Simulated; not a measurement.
Method: DFT PBE, scalar-relativistic, plane waves, PAW. Settings: cutoff 420 eV, Γ-centred meshes spaced at most about 0.3 Å⁻¹, and about 0.25 Å⁻¹ or finer for metals (2π included), Gaussian smearing. No spin polarisation.

All energies are static (0 K, no zero-point motion).

Compare these two cells of B₇C, each relaxed at this level.

1. Space group Im-3m (No. 229), cubic, a = 4.650 Å. B on a site of symmetry 4/mmm is surrounded by 8 B at 2.01 Å, 2 C at 2.33 Å and 4 B at 2.33 Å; B on a site of symmetry -3m has 2 C at 2.01 Å, 6 B at 2.01 Å and 6 B at 2.33 Å; C has 8 B at 2.01 Å and 6 B at 2.33 Å.

2. Space group Fm-3m (No. 225), cubic, a = 5.735 Å. B on a site of symmetry mmm has 10 B at 2.03 Å and 2 C at 2.03 Å; around B on a site of symmetry m-3m lie 12 B at 2.03 Å; around C lie 12 B at 2.03 Å.

**Question.** Which form is favoured at zero pressure, and by what margin per atom?

**Answer.** Cell 2 is lower, by 269 meV/atom. Cell 1 has B and C ordered on bcc sites, space group Im-3m (No. 229), 6.3 Å³/atom and no gap on its mesh; cell 2 has B and C ordered on fcc sites, space group Fm-3m (No. 225), 5.9 Å³/atom and no gap. Counting B atoms around C (those within 1.25 times the shortest such distance or 1.15 times the sum of covalent radii; a plus sign parts nearer from farther groups; the shortest distance is added where it is long for a bond), cell 1 has C 8+6 from 2.0 Å and cell 2 has C 12 from 2.0 Å. The denser one is the lower, and pressure would at first widen the difference. Even the lower one lies +1.78 eV/atom against the reference forms of the elements (uncorrected), so neither is stable at this level. Both come from invented guesses.

Cells relaxed within their symmetry can be saddle points.
